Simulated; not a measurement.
# Thickness series of a Cu/BN/Cu junction, part 5 of 6

How fast does the current through Cu/BN/Cu fall with each added layer? Both electrodes are Cu fcc(111); the barrier is BN zinc blende(111) (whole bilayers). In the first transport cell, after relaxation, the nearest pair of electrode and barrier is Cu–N at 1.99 Å, along the normal, at the lower face and Cu–B at 2.50 Å, at a slant, at the upper one. All share a net of side 2.567 Å, which strains the lower electrode by +0.0 % and the barrier by +0.0 %, against typed lattice constants near PBE's. The first steps treat the bulk electrodes alone.

PBE DFT, plane waves, PAW files (the session's first sound run).

So far, transmission at the Fermi level (a spin, zone mean): step 4 (T(E) of the junction) 0.0267; step 5 (conductance, atomic planes in the barrier 4, gap between the electrodes 6.59 Å) 0.172; step 6 (conductance on a fine mesh, atomic planes in the barrier 6, gap between the …) 0.0635; step 7 (conductance on a fine mesh, 24 atoms) 0.0255.

## 8. Conductance, atomic planes in the barrier 10, gap between the electrodes 12.91 Å

Level of this step: PBE DFT, plane waves, PAW files; ballistic transmission by layer matching between semi-infinite leads.

System of this step: Cu/BN/Cu. The cell holds 26 atoms: 16 Cu, 5 N and 5 B. Its edges and angles: a = 2.567 Å, b = 2.567 Å, c = 56.239 Å, α = 90.0°, β = 90.0°, γ = 120.0°. Regions: left electrode, 8 atoms (8 Cu); barrier, 10 atoms (5 N and 5 B); right electrode, 8 atoms (8 Cu). Vacuum lies along c.

Barrier layers are added or taken out in the middle, and the relaxed faces stay.

File input.yaml:

```yaml
crystal:
  lattice:
    - [2.567, 0.0, 0.0]
    - [-1.2835, 2.2230872115, 0.0]
    - [0.0, 0.0, 56.2393781402]
  atoms:
    - { symbol: Cu, position: [0.66666667, 0.33333333, 0.1244679481] }
    - { symbol: Cu, position: [0.0, 0.0, 0.1617128076] }
    - { symbol: Cu, position: [0.33333333, 0.66666667, 0.1989576671] }
    - { symbol: Cu, position: [0.66666667, 0.33333333, 0.2362025266] }
    - { symbol: Cu, position: [0.0, 0.0, 0.273447386] }
    - { symbol: Cu, position: [0.33333333, 0.66666667, 0.3106922455] }
    - { symbol: Cu, position: [0.66666667, 0.33333333, 0.347937105] }
    - { symbol: Cu, position: [0.0, 0.0, 0.3846909763] }
    - { symbol: "N", position: [0.0, 0.0, 0.4201230149] }
    - { symbol: B, position: [0.33333333, 0.66666667, 0.4279453329] }
    - { symbol: "N", position: [0.33333333, 0.66666667, 0.4572604464] }
    - { symbol: B, position: [0.66666667, 0.33333333, 0.4658093864] }
    - { symbol: "N", position: [0.66666667, 0.33333333, 0.4947125743] }
    - { symbol: B, position: [0.0, 0.0, 0.5032945422] }
    - { symbol: "N", position: [0.0, 0.0, 0.5321977302] }
    - { symbol: B, position: [0.33333333, 0.66666667, 0.5407796981] }
    - { symbol: "N", position: [0.33333333, 0.66666667, 0.5698109603] }
    - { symbol: B, position: [0.66666667, 0.33333333, 0.5784996127] }
    - { symbol: Cu, position: [0.0, 0.0, 0.6142806295] }
    - { symbol: Cu, position: [0.33333333, 0.66666667, 0.652062895] }
    - { symbol: Cu, position: [0.66666667, 0.33333333, 0.6893077545] }
    - { symbol: Cu, position: [0.0, 0.0, 0.726552614] }
    - { symbol: Cu, position: [0.33333333, 0.66666667, 0.7637974734] }
    - { symbol: Cu, position: [0.66666667, 0.33333333, 0.8010423329] }
    - { symbol: Cu, position: [0.0, 0.0, 0.8382871924] }
    - { symbol: Cu, position: [0.33333333, 0.66666667, 0.8755320519] }
kpoints:
  mp_grid: { grid: [12, 12, 1] }
scf:
  occupations: { method: fermi_dirac, width: 0.1 }
  max_iter: 150
hamiltonian:
  xc: pbe
output:
  transmission:
    kmesh: [36, 36]
    e_range: [-0.26, 0.27]
    de: 0.0375
    leads: [[3, 4], [22, 23]]
```

Launch:

```console
> dft run input.yaml --threads 4 --pin off --max-ram 12288MiB --backend cpu --events-out ev --progress --plain --runs-dir out
```

Numbers of over 12 decimals in the logs are rounded to 6 here.

Output:

```text
[...]
Crystal: 26 atoms, lattice volume = 320.939 Å³
Basis set: ecut = 420 eV, 6409 PW (Γ)
Bands: 207, of which v1, the nominal top of the filled ones, is band 172 counted from 1 (171 counted from 0)
Symmetry: 6 space group operations
[...]
k-points: 19 of 144 (time reversal used)
[...]
channels       : 7.939815e-1 a spin
[...]
slowest decay  : 0.0753 /Å at (0.0833, 0.0000)
[...]
filled         : 55.7 meV under the level at which it is neutral
    channels       : 7.847222e-1 a spin
[...]
slowest decay  : 0.0689 /Å at (0.0833, 0.0000)
  junction   : crystal 0 to crystal 1, 13.63 to 41.21 Å
    transmission   : 1.069854e-2 a spin
[...]
resistance     : 6.7971e-2 Ω µm² beyond half of each lead's own
[key lines of the parts left out:]
SCF converged after 16 iterations
Free energy (F): -108710.846529 eV
Fermi energy:    11.025522 eV
```

It took 95 s on 4 threads of Arm Neoverse V2, shared host; peak memory 2 GiB.

One spin. Table of transmission, zone mean by energy, zero at the Fermi level:

```csv
energy (eV),"transmission, zone mean"
-0.260,0.0192
-0.223,0.0177
-0.185,0.0163
-0.147,0.0149
-0.110,0.0134
-0.072,0.0125
-0.035,0.0116
0.003,0.0107
0.040,0.00973
0.077,0.00842
0.115,0.00711
0.152,0.00611
0.190,0.00564
0.228,0.00518
0.265,0.00467
```

G = 1.5e13 S/m² (1/G = 0.0689 Ω µm²), 0.42 times the step before of this kind. The largest error estimate is 15 %, from the leads' distance from neutrality. In the worse lead the potential repeats within 25.7 meV, which the program flags as too much for a lead, so G carries that doubt.

## 9. Conductance, atomic planes in the barrier 12, gap between the electrodes 15.02 Å

System of this step: Cu/BN/Cu. The cell holds 28 atoms: 16 Cu, 6 N and 6 B. Its edges and angles: a = 2.567 Å, b = 2.567 Å, c = 58.348 Å, α = 90.0°, β = 90.0°, γ = 120.0°. Regions: left electrode, 8 atoms (8 Cu); barrier, 12 atoms (6 N and 6 B); right electrode, 8 atoms (8 Cu). Vacuum lies along c.

Barrier layers are added or taken out in the middle, and the relaxed faces stay.

File input.yaml:

```yaml
crystal:
  lattice:
    - [2.567, 0.0, 0.0]
    - [-1.2835, 2.2230872115, 0.0]
    - [0.0, 0.0, 58.347519993]
  atoms:
    - { symbol: Cu, position: [0.66666667, 0.33333333, 0.1199708231] }
    - { symbol: Cu, position: [0.0, 0.0, 0.1558699965] }
    - { symbol: Cu, position: [0.33333333, 0.66666667, 0.1917691699] }
    - { symbol: Cu, position: [0.66666667, 0.33333333, 0.2276683432] }
    - { symbol: Cu, position: [0.0, 0.0, 0.2635675166] }
    - { symbol: Cu, position: [0.33333333, 0.66666667, 0.29946669] }
    - { symbol: Cu, position: [0.66666667, 0.33333333, 0.3353658634] }
    - { symbol: Cu, position: [0.0, 0.0, 0.3707917883] }
    - { symbol: "N", position: [0.0, 0.0, 0.4049436395] }
    - { symbol: B, position: [0.33333333, 0.66666667, 0.4124833309] }
    - { symbol: "N", position: [0.33333333, 0.66666667, 0.4407392663] }
    - { symbol: B, position: [0.66666667, 0.33333333, 0.4489793264] }
    - { symbol: "N", position: [0.66666667, 0.33333333, 0.4768382194] }
    - { symbol: B, position: [0.0, 0.0, 0.485110114] }
    - { symbol: "N", position: [0.0, 0.0, 0.512969007] }
    - { symbol: B, position: [0.33333333, 0.66666667, 0.5212409016] }
    - { symbol: "N", position: [0.33333333, 0.66666667, 0.5490997946] }
    - { symbol: B, position: [0.66666667, 0.33333333, 0.5573716893] }
    - { symbol: "N", position: [0.66666667, 0.33333333, 0.5853540291] }
    - { symbol: B, position: [0.0, 0.0, 0.5937287537] }
    - { symbol: Cu, position: [0.33333333, 0.66666667, 0.6282169742] }
    - { symbol: Cu, position: [0.66666667, 0.33333333, 0.6646341366] }
    - { symbol: Cu, position: [0.0, 0.0, 0.70053331] }
    - { symbol: Cu, position: [0.33333333, 0.66666667, 0.7364324834] }
    - { symbol: Cu, position: [0.66666667, 0.33333333, 0.7723316568] }
    - { symbol: Cu, position: [0.0, 0.0, 0.8082308301] }
    - { symbol: Cu, position: [0.33333333, 0.66666667, 0.8441300035] }
    - { symbol: Cu, position: [0.66666667, 0.33333333, 0.8800291769] }
kpoints:
  mp_grid: { grid: [12, 12, 1] }
scf:
  occupations: { method: fermi_dirac, width: 0.1 }
  max_iter: 150
hamiltonian:
  xc: pbe
output:
  transmission:
    kmesh: [36, 36]
    e_range: [-0.26, 0.27]
    de: 0.0375
    leads: [[3, 4], [24, 25]]
```

Output:

```text
[...]
Crystal: 28 atoms, lattice volume = 332.970 Å³
Basis set: ecut = 420 eV, 6669 PW (Γ)
Bands: 212, of which v1, the nominal top of the filled ones, is band 176 counted from 1 (175 counted from 0)
Symmetry: 6 space group operations
[...]
k-points: 19 of 144 (time reversal used)
[...]
channels       : 7.939815e-1 a spin
[...]
slowest decay  : 0.0753 /Å at (0.0833, 0.0000)
[...]
filled         : 55.7 meV under the level at which it is neutral
    channels       : 7.847222e-1 a spin
[...]
slowest decay  : 0.0689 /Å at (0.0833, 0.0000)
  junction   : crystal 0 to crystal 1, 13.63 to 43.32 Å
    transmission   : 4.409781e-3 a spin
[...]
resistance     : 1.6587e-1 Ω µm² beyond half of each lead's own
[key lines of the parts left out:]
SCF converged after 17 iterations
Free energy (F): -109253.088267 eV
Fermi energy:    11.059613 eV
```

The job ended after 1.7 min (4 threads; peak memory 2.1 GiB; 6.7 min of CPU time).

G = 6.0e12 S/m² (1/G = 0.167 Ω µm²), 0.41 times the step before of this kind. The largest error estimate is 20 %, from the leads' distance from neutrality. In the worse lead the potential repeats within 25.8 meV, which the program flags as too much for a lead, so G carries that doubt.

## 10. Conductance, atomic planes in the barrier 14, gap between the electrodes 17.13 Å

System of this step: Cu/BN/Cu. The cell holds 30 atoms: 16 Cu, 7 N and 7 B. Its edges and angles: a = 2.567 Å, b = 2.567 Å, c = 60.456 Å, α = 90.0°, β = 90.0°, γ = 120.0°. Regions: left electrode, 8 atoms (8 Cu); barrier, 14 atoms (7 N and 7 B); right electrode, 8 atoms (8 Cu). Vacuum lies along c.

Barrier layers are added or taken out in the middle, and the relaxed faces stay.

File input.yaml:

```yaml
crystal:
  lattice:
    - [2.567, 0.0, 0.0]
    - [-1.2835, 2.2230872115, 0.0]
    - [0.0, 0.0, 60.4556618459]
  atoms:
    - { symbol: Cu, position: [0.66666667, 0.33333333, 0.1157873355] }
    - { symbol: Cu, position: [0.0, 0.0, 0.1504346733] }
    - { symbol: Cu, position: [0.33333333, 0.66666667, 0.185082011] }
    - { symbol: Cu, position: [0.66666667, 0.33333333, 0.2197293488] }
    - { symbol: Cu, position: [0.0, 0.0, 0.2543766866] }
    - { symbol: Cu, position: [0.33333333, 0.66666667, 0.2890240244] }
    - { symbol: Cu, position: [0.66666667, 0.33333333, 0.3236713621] }
    - { symbol: Cu, position: [0.0, 0.0, 0.3578619541] }
    - { symbol: "N", position: [0.0, 0.0, 0.3908229003] }
    - { symbol: B, position: [0.33333333, 0.66666667, 0.3980996761] }
    - { symbol: "N", position: [0.33333333, 0.66666667, 0.4253703023] }
    - { symbol: B, position: [0.66666667, 0.33333333, 0.4333230242] }
    - { symbol: "N", position: [0.66666667, 0.33333333, 0.4602104532] }
    - { symbol: B, position: [0.0, 0.0, 0.4681938997] }
    - { symbol: "N", position: [0.0, 0.0, 0.4950813287] }
    - { symbol: B, position: [0.33333333, 0.66666667, 0.5030647751] }
    - { symbol: "N", position: [0.33333333, 0.66666667, 0.5299522041] }
    - { symbol: B, position: [0.66666667, 0.33333333, 0.5379356505] }
    - { symbol: "N", position: [0.66666667, 0.33333333, 0.5648230795] }
    - { symbol: B, position: [0.0, 0.0, 0.5728065259] }
    - { symbol: "N", position: [0.0, 0.0, 0.5998130971] }
    - { symbol: B, position: [0.33333333, 0.66666667, 0.6078957877] }
    - { symbol: Cu, position: [0.66666667, 0.33333333, 0.6411813737] }
    - { symbol: Cu, position: [0.0, 0.0, 0.6763286379] }
    - { symbol: Cu, position: [0.33333333, 0.66666667, 0.7109759756] }
    - { symbol: Cu, position: [0.66666667, 0.33333333, 0.7456233134] }
    - { symbol: Cu, position: [0.0, 0.0, 0.7802706512] }
    - { symbol: Cu, position: [0.33333333, 0.66666667, 0.814917989] }
    - { symbol: Cu, position: [0.66666667, 0.33333333, 0.8495653267] }
    - { symbol: Cu, position: [0.0, 0.0, 0.8842126645] }
kpoints:
  mp_grid: { grid: [12, 12, 1] }
scf:
  occupations: { method: fermi_dirac, width: 0.1 }
  max_iter: 150
hamiltonian:
  xc: pbe
output:
  transmission:
    kmesh: [36, 36]
    e_range: [-0.26, 0.27]
    de: 0.0375
    leads: [[3, 4], [26, 27]]
```

Output:

```text
[...]
Crystal: 30 atoms, lattice volume = 345.000 Å³
Basis set: ecut = 420 eV, 6905 PW (Γ)
Bands: 216, of which v1, the nominal top of the filled ones, is band 180 counted from 1 (179 counted from 0)
Symmetry: 6 space group operations
[...]
k-points: 19 of 144 (time reversal used)
[...]
channels       : 7.939815e-1 a spin
[...]
slowest decay  : 0.0753 /Å at (0.0833, 0.0000)
[...]
filled         : 55.7 meV under the level at which it is neutral
    channels       : 7.847222e-1 a spin
[...]
slowest decay  : 0.0689 /Å at (0.0833, 0.0000)
  junction   : crystal 0 to crystal 1, 13.63 to 45.43 Å
    transmission   : 1.761308e-3 a spin
[...]
resistance     : 4.1442e-1 Ω µm² beyond half of each lead's own
[key lines of the parts left out:]
SCF converged after 17 iterations
Free energy (F): -109795.334104 eV
Fermi energy:    11.092947 eV
```

The job ended after 2 min (4 threads; peak memory 2.2 GiB; 7.9 min of CPU time).

G = 2.4e12 S/m² (1/G = 0.415 Ω µm²), 0.40 times the step before of this kind. The largest error estimate is 24 %, from the leads' distance from neutrality. In the worse lead the potential repeats within 25.8 meV, which the program flags as too much for a lead, so G carries that doubt.

## 11. Conductance, atomic planes in the barrier 18, gap between the electrodes 21.34 Å

System of this step: Cu/BN/Cu. The cell holds 34 atoms: 16 Cu, 9 N and 9 B. Cell: a = 2.567 Å, b = 2.567 Å, c = 64.672 Å, α = 90.0°, β = 90.0°, γ = 120.0°. Regions: left electrode, 8 atoms (8 Cu); barrier, 18 atoms (9 N and 9 B); right electrode, 8 atoms (8 Cu). Vacuum lies along c.

Barrier layers are added or taken out in the middle, and the relaxed faces stay.

File input.yaml:

```yaml
crystal:
  lattice:
    - [2.567, 0.0, 0.0]
    - [-1.2835, 2.2230872115, 0.0]
    - [0.0, 0.0, 64.6719455515]
  atoms:
    - { symbol: Cu, position: [0.66666667, 0.33333333, 0.1082385869] }
    - { symbol: Cu, position: [0.0, 0.0, 0.1406270935] }
    - { symbol: Cu, position: [0.33333333, 0.66666667, 0.1730156002] }
    - { symbol: Cu, position: [0.66666667, 0.33333333, 0.2054041068] }
    - { symbol: Cu, position: [0.0, 0.0, 0.2377926134] }
    - { symbol: Cu, position: [0.33333333, 0.66666667, 0.27018112] }
    - { symbol: Cu, position: [0.66666667, 0.33333333, 0.3025696266] }
    - { symbol: Cu, position: [0.0, 0.0, 0.3345311649] }
    - { symbol: "N", position: [0.0, 0.0, 0.3653432242] }
    - { symbol: B, position: [0.33333333, 0.66666667, 0.372145591] }
    - { symbol: "N", position: [0.33333333, 0.66666667, 0.3976383103] }
    - { symbol: B, position: [0.66666667, 0.33333333, 0.405072555] }
    - { symbol: "N", position: [0.66666667, 0.33333333, 0.4302070597] }
    - { symbol: B, position: [0.0, 0.0, 0.4376700258] }
    - { symbol: "N", position: [0.0, 0.0, 0.4628045304] }
    - { symbol: B, position: [0.33333333, 0.66666667, 0.4702674965] }
    - { symbol: "N", position: [0.33333333, 0.66666667, 0.4954020012] }
    - { symbol: B, position: [0.66666667, 0.33333333, 0.5028649673] }
    - { symbol: "N", position: [0.66666667, 0.33333333, 0.5279994719] }
    - { symbol: B, position: [0.0, 0.0, 0.535462438] }
    - { symbol: "N", position: [0.0, 0.0, 0.5605969426] }
    - { symbol: B, position: [0.33333333, 0.66666667, 0.5680599087] }
    - { symbol: "N", position: [0.33333333, 0.66666667, 0.5931944134] }
    - { symbol: B, position: [0.66666667, 0.33333333, 0.6006573795] }
    - { symbol: "N", position: [0.66666667, 0.33333333, 0.6259032588] }
    - { symbol: B, position: [0.0, 0.0, 0.6334589989] }
    - { symbol: Cu, position: [0.33333333, 0.66666667, 0.6645745331] }
    - { symbol: Cu, position: [0.66666667, 0.33333333, 0.6974303734] }
    - { symbol: Cu, position: [0.0, 0.0, 0.72981888] }
    - { symbol: Cu, position: [0.33333333, 0.66666667, 0.7622073866] }
    - { symbol: Cu, position: [0.66666667, 0.33333333, 0.7945958932] }
    - { symbol: Cu, position: [0.0, 0.0, 0.8269843998] }
    - { symbol: Cu, position: [0.33333333, 0.66666667, 0.8593729065] }
    - { symbol: Cu, position: [0.66666667, 0.33333333, 0.8917614131] }
kpoints:
  mp_grid: { grid: [12, 12, 1] }
scf:
  occupations: { method: fermi_dirac, width: 0.1 }
  max_iter: 150
hamiltonian:
  xc: pbe
output:
  transmission:
    kmesh: [36, 36]
    e_range: [-0.26, 0.27]
    de: 0.0375
    leads: [[3, 4], [30, 31]]
```

Output:

```text
[...]
Crystal: 34 atoms, lattice volume = 369.061 Å³
Basis set: ecut = 420 eV, 7399 PW (Γ)
Bands: 226, of which v1, the nominal top of the filled ones, is band 188 counted from 1 (187 counted from 0)
Symmetry: 6 space group operations
[...]
k-points: 19 of 144 (time reversal used)
[...]
channels       : 7.939815e-1 a spin
[...]
slowest decay  : 0.0753 /Å at (0.0833, 0.0000)
[...]
filled         : 55.7 meV under the level at which it is neutral
    channels       : 7.847222e-1 a spin
[...]
slowest decay  : 0.0689 /Å at (0.0833, 0.0000)
  junction   : crystal 0 to crystal 1, 13.63 to 49.64 Å
    transmission   : 2.610524e-4 a spin
[...]
resistance     : 2.7486e0 Ω µm² beyond half of each lead's own
[key lines of the parts left out:]
SCF converged after 18 iterations
Free energy (F): -110879.831665 eV
Fermi energy:    11.156360 eV
```

Elapsed: 2.2 min, on 4 threads; peak memory 2.4 GiB; 8.6 min of CPU time.

One spin. Table of transmission, zone mean by energy, zero at the Fermi level:

```csv
energy (eV),"transmission, zone mean"
-0.260,0.00132
-0.223,0.00109
-0.185,8.8e-4
-0.147,6.8e-4
-0.110,4.6e-4
-0.072,3.9e-4
-0.035,3.2e-4
0.003,2.6e-4
0.040,2.1e-4
0.077,1.4e-4
0.115,9.3e-5
0.152,6.7e-5
0.190,5.6e-5
0.228,4.6e-5
0.265,3.6e-5
```

G = 3.6e11 S/m² (1/G = 2.75 Ω µm²), 0.15 times the step before of this kind. The largest error estimate is 32 %, from the leads' distance from neutrality. In the worse lead the potential repeats within 25.9 meV, which the program flags as too much for a lead, so G carries that doubt.

[end of part 5 of 6]

[Logs are printed without paths, hosts, clocks, repeated set-up lines and the standing remarks that a program may print on its own settings, such as how far it seeks lower states.]

[Hosts, paths, dates, database ids (printed as entryN), source tags and the programs' standing remarks are cut or masked in the printed files.]
